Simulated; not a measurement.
**Zone-centre phonons of Ga₂SbP at 3 GPa: input and output**

The calculation used DFT PBEsol, scalar-relativistic, plane waves, PAW.

Launched with:
```bash
dft run input.yaml --threads 2 --pin off --max-ram 7168MiB --backend cpu --events-out ev --progress --plain --runs-dir out
```

Input (bare energies are in eV):
```yaml
crystal:
  lattice:
    - [4.0038074265, 0.0, 0.0]
    - [-2.0019037132, 3.4673989432, 0.0]
    - [0.0, 0.0, 6.659279276]
  atoms:
    - { symbol: Ga, position: [0.0, 0.0, 0.5257639163] }
    - { symbol: Ga, position: [0.6666666667, 0.3333333333, -0.0225716168] }
    - { symbol: Sb, position: [0.6666666667, 0.3333333333, 0.3692043095] }
    - { symbol: P, position: [0.0, 0.0, 0.8756033908] }
basis:
  ecutwfc: 420
kpoints:
  mp_grid: { grid: [12, 12, 6] }
hamiltonian:
  xc: pbesol
scf:
  occupations: { method: fermi_dirac, width: 0.15 }
output:
  eigenvalues: true
phonons:
  method: dfpt
  eigenvectors: true
```

The end of the output:
```
--- Phonons (Γ-DFPT): 8 representative perturbations + reference, on 242 of 864 k-points (Σ response iterations 29) ---
  k mesh reduced under 2 symmetry operations, with k and −k counted as one. Each operation leaves every solved perturbation unchanged. A smaller set is not used because it would not reduce the number of displacements ...
  ASR residual: 6.918e-5 → 0.000e0 eV/Å²; symmetrization residual: 1.687e-5 eV/Å²
  ASR residual per site (eV/Å²): 6.92e-5 2.06e-5 4.64e-5 2.83e-5
  Γ frequencies (cm⁻¹): 0.00 0.00 0.00 43.40 43.40 196.05 219.68 239.45 239.45 320.64 320.64 357.98
  non-analytic LO–TO correction: not included (Born effective charges unavailable; polar crystals: no LO–TO splitting at Γ)
```

The run took 2.6 min on 2 threads of Intel(R) Xeon(R) 6975P-C (Granite Rapids) (shared host), peak memory 2.4 GiB.

The cell was built by swapping an element in a database structure (itself possibly hypothetical) and relaxing; it need not be the stable form of this composition. In a metal, frequencies and elastic constants depend on the k mesh and the smearing, soft modes and shear constants most. Spin–orbit coupling is left out, which matters for heavy elements. A semilocal functional can close a gap that the real compound has.